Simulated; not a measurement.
# Polymorphs and borrowed structures of PbTeBr6

PbTeBr6 was placed in 6 structures, borrowed from other compounds or built from prototypes, and relaxed with PBEsol and then r2SCAN+rVV10 in a PAW code, symmetry kept. Energies are static, from a final single point; gaps are the least over its mesh and special points. Simulated, non-magnetic, generated structures, which need not be known phases.

```json
{"start": "LaAlH6 type (No. 166)", "ends in": "R-3m", "volume (Å³/atom)": "51.19", "energy, r2SCAN+rVV10 (meV/atom)": "77", "gap, r2SCAN+rVV10 (eV)": "2.73", "shaken (PBEsol)": "returns (8 atoms)"}
{"start": "CuSnF6 type (No. 2)", "ends in": "R-3", "volume (Å³/atom)": "33.21", "energy, r2SCAN+rVV10 (meV/atom)": "0", "gap, r2SCAN+rVV10 (eV)": "1.55", "shaken (PBEsol)": "returns (8 atoms)"}
{"start": "ZrCrF6 type (No. 139)", "ends in": "Fm-3m", "volume (Å³/atom)": "44.80", "energy, r2SCAN+rVV10 (meV/atom)": "131", "gap, r2SCAN+rVV10 (eV)": "0.33", "shaken (PBEsol)": "falls 78 meV"}
{"start": "MgTiF6 type (No. 148)", "ends in": "R-3", "volume (Å³/atom)": "33.21", "energy, r2SCAN+rVV10 (meV/atom)": "0", "gap, r2SCAN+rVV10 (eV)": "1.55", "shaken (PBEsol)": "returns (8 atoms)"}
{"start": "MgZrF6 type (No. 225)", "ends in": "Fm-3m", "volume (Å³/atom)": "44.80", "energy, r2SCAN+rVV10 (meV/atom)": "133", "gap, r2SCAN+rVV10 (eV)": "0.33", "shaken (PBEsol)": "falls 78 meV"}
{"start": "KCrF6 type (No. 148)", "ends in": "R-3", "volume (Å³/atom)": "30.95", "energy, r2SCAN+rVV10 (meV/atom)": "414", "gap, r2SCAN+rVV10 (eV)": "0.18", "shaken (PBEsol)": "falls 339 meV"}
```
Energies count from the lowest cell; the last column tells what a randomly displaced small cell does when relaxed without symmetry, which tests only the distortions that fit it.

Of the symmetric cells the lowest is the one started from MgTiF6 type (No. 148), which ends in R-3 (No. 148), 77 meV an atom below the next (LaAlH6 type (No. 166)). With PBEsol some shaken cells land within 15 meV an atom of the lowest symmetric one. Other structures, not tried here, could lie lower.

The start from CuSnF6 type (No. 2) relaxes into the same structure as MgTiF6 type (No. 148). The start from MgZrF6 type (No. 225) relaxes into the same structure as ZrCrF6 type (No. 139). The cells shaken are PBEsol's, whose volumes can differ from those tabled by ten per cent. The falls are PBEsol's, in meV an atom on the shaken cell's own mesh; a cell that falls isn't a minimum, and its place in the table may change once it distorts.

The cells in order of energy (the first three):
- MgTiF6 type (No. 148): R-3, 33.21 Å³ an atom. Te has 6 Br at 2.72 Å; Pb has 6 Br at 3.02 Å; Br has 1 Te at 2.72 Å and 1 Pb at 3.02 Å.
- LaAlH6 type (No. 166): R-3m, 51.19 Å³ an atom. Te has 6 Br at 2.73 Å; Pb has 6 Br at 3.04 Å; Br has 1 Te at 2.73 Å and 1 Pb at 3.04 Å.
- ZrCrF6 type (No. 139): Fm-3m, 44.80 Å³ an atom. Te has 6 Br at 2.70 Å; Pb has 6 Br at 2.94 Å; Br has 1 Te at 2.70 Å and 1 Pb at 2.94 Å.

The lowest symmetric cell:
```yaml
crystal:
  lattice:
    - [3.44935, 1.99148, 6.44608]
    - [-3.44935, 1.99148, 6.44608]
    - [0.00000, -3.98296, 6.44608]
  atoms:
    - { symbol: Te, position: [0.50000, 0.50000, 0.50000] }
    - { symbol: Pb, position: [0.00000, 0.00000, 0.00000] }
    - { symbol: Br, position: [0.54514, 0.92050, 0.27351] }
    - { symbol: Br, position: [0.92050, 0.27351, 0.54514] }
    - { symbol: Br, position: [0.72649, 0.45486, 0.07950] }
    - { symbol: Br, position: [0.07950, 0.72649, 0.45486] }
    - { symbol: Br, position: [0.45486, 0.07950, 0.72649] }
    - { symbol: Br, position: [0.27351, 0.54514, 0.92050] }
```

Spin-orbit coupling is left out; in compounds of Pb, Bi, Tl or Hg it can lower a gap by up to about 1 eV, split its edges or invert the bands.

For some runs the program warns that the potential is rough where the density is thin, which bears on the empty states there.

Wall times with 8 atoms in the input: r2SCAN+rVV10 single point (6 runs), 14 to 47 s each; PBEsol relaxation (12 runs), 11 s to 8.9 min each; r2SCAN+rVV10 relaxation (6 runs), 36 s to 1.8 min each. They ran on 4 threads of Arm Neoverse V1 or Arm Neoverse V2. Launch command: `dft run input.yaml --threads 4 --pin off --max-ram 4608MiB --backend cpu --events-out ev --progress --plain --runs-dir out`. Each time covers all that its run computed. The hosts were shared with other jobs. The program was a development build.
